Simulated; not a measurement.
# Calculated XPS core lines for CaH12Cl2O6

Cell: a refined structure from the COD, its atoms then relaxed with PBE in this cell, repeated to a supercell; a hole's nearest image is 7.9 Å away.

```cif
data_CaH12Cl2O6
_symmetry_space_group_name_H-M 'P321'
_symmetry_Int_Tables_number 150
_cell_length_a 7.8760
_cell_length_b 7.8760
_cell_length_c 3.9540
_cell_angle_alpha 90.000
_cell_angle_beta 90.000
_cell_angle_gamma 120.000
loop_
_atom_site_label
_atom_site_type_symbol
_atom_site_symmetry_multiplicity
_atom_site_Wyckoff_symbol
_atom_site_fract_x
_atom_site_fract_y
_atom_site_fract_z
Ca1 Ca 1 a 0.0000 0.0000 0.0000
H3 H 6 g 0.7654 0.1137 0.5182
H15 H 6 g 0.4359 0.1003 0.0992
Cl27 Cl 2 d 0.6667 0.3333 0.4030
O31 O 3 f 0.7852 0.0000 0.5000
O37 O 3 e 0.3110 0.0000 0.0000
```

One atom of each set is listed; the run and its k-mesh use a cell of 42 atoms with edges of 7.88, 7.88, 7.91 Å.

Method: Kohn–Sham DFT, PBE, plane waves and PAW, scalar-relativistic, 420 eV cutoff, Γ-centred 3×3×3 k-points, fixed occupations.

Each value is a total-energy difference between the cell with one core hole and the ground state (ΔSCF), counted from the top of the valence band. The valence electrons get no spin in the cell with the hole, so they can't polarise against the unpaired core electron; that puts absolute values high, by some tenths of an eV and in some cases by about 1 eV. The periodic images are corrected with the calculated ε∞ = 2.53, 2.53, 2.35.

Simulated O 1s line (Gaussians of 0.9 eV width, one component a site), energies from the lowest component:

shift (eV), height and a bar:
```
     -1.5          0 
     -1.3          0 
     -1.1          1 
     -0.9          4 #
     -0.7         12 ####
     -0.5         29 #########
     -0.3         53 ################
     -0.1         78 #######################
      0.1         96 #############################
      0.3        100 ##############################
      0.5         89 ###########################
      0.7         67 ####################
      0.9         41 ############
      1.1         20 ######
      1.3          7 ##
      1.5          2 #
      1.7          0 
      1.9          0 
      2.1          0
```

Task: Which site gives which component? Order them by binding energy, lowest first.
A. atom 31: 2 H at 0.99 Å, angle 104°; also 2 Ca at 2.60 Å
B. atom 37: 2 H at 0.98 Å, angle 107°; also 1 Ca at 2.45 Å

Result: B (0.00 eV), A (0.50 eV).

The program doubts some values: the potential far from the hole hasn't levelled off. Shifts between sites are good to a few tenths of an eV; absolute PBE values can be off by an eV or more. Multiplets, satellites and widths aren't calculated.

The run took 6.5 min of wall time (6.5 min of CPU time) and 0.85 GiB at its peak, on 1 thread of Arm Neoverse V1 (aarch64; 8 cores open to the job, memory cap 3.0 GiB, no GPU), a shared host with a load of 0.8 a core.
